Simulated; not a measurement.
Level of theory: DFT PBE, scalar-relativistic, plane waves, PAW. All cells share a 420 eV cutoff and Γ-centred k meshes spaced about 0.3 Å⁻¹ or finer (0.25 for metals, 2π included). No spin polarisation in the final relaxations.

These are static total energies at zero pressure. All come from trial cells, and lower structures may exist.

Question: Order these relaxed structures of ZrMo3C by energy, lowest first, with the energy over the lowest of them.
1.

```xyz
10
Lattice="3.2615 0.0000 0.0000 0.0000 3.2615 0.0000 0.0000 0.0000 14.0215" Properties=species:S:1:pos:R:3 pbc="T T T"
Zr    0.0000    1.6308   12.8864
Zr    1.6308    0.0000    1.1351
Mo    1.6308    0.0000    7.7373
Mo    0.0000    1.6308    6.2842
Mo    1.6308    0.0000   10.7654
Mo    0.0000    1.6308    3.2561
Mo    1.6308    0.0000    4.6183
Mo    0.0000    1.6308    9.4032
C     1.6308    0.0000   12.8384
C     0.0000    1.6308    1.1831
```

2.

```xyz
5
Lattice="-2.2038 2.2038 3.8580 2.2038 -2.2038 3.8580 2.2038 2.2038 -3.8580" Properties=species:S:1:pos:R:3 pbc="T T T"
Zr    0.0000    0.0000    0.0829
Mo    2.2038    0.0000    2.1217
Mo    0.0000    2.2038    2.1217
Mo    0.0000    0.0000    4.3380
C     0.0000    0.0000    2.3123
```

3.

```xyz
5
Lattice="3.2830 0.0000 0.0000 0.0000 3.2830 0.0000 0.0000 0.0000 7.0093" Properties=species:S:1:pos:R:3 pbc="T T T"
Zr    0.0000    0.0000    0.0000
Mo    1.6415    1.6415    4.9665
Mo    1.6415    1.6415    2.0428
Mo    0.0000    0.0000    3.5047
C     1.6415    1.6415    0.0000
```

Answer: 1 (0 meV/atom), 3 (37 meV/atom), 2 (274 meV/atom). Forms: 1 P4/nmm; 3 P4/mmm; 2 I4mm. Counting Mo or Zr atoms around C (for each partner element, those within 1.25 times its shortest distance or 1.15 times the sum of covalent radii, where it is the nearest in units of that sum or under 1.3): cell 1 has C 6; cell 3 has C 6; cell 2 has C 6.

With atoms moved at random, P4/nmm came back. Without a clear test, and held by symmetry: P4/mmm and I4mm. Some structure types and database cells were kept out of the candidates from the start, so a known form may be missing.

Time and hardware: 6 of the runs behind this (PBE cell relaxation; inputs of 5 to 10 atoms) took 30 s to 8 min of wall time each (median 1.9 min), on one thread of Intel Xeon at 2.5 GHz (Skylake/Cascade Lake). Launch command: `dft run input.yaml --threads 1 --pin off --max-ram 2560MiB --backend cpu --events-out ev --progress --plain --runs-dir out`. The hosts were shared with other jobs. The program was a development build.
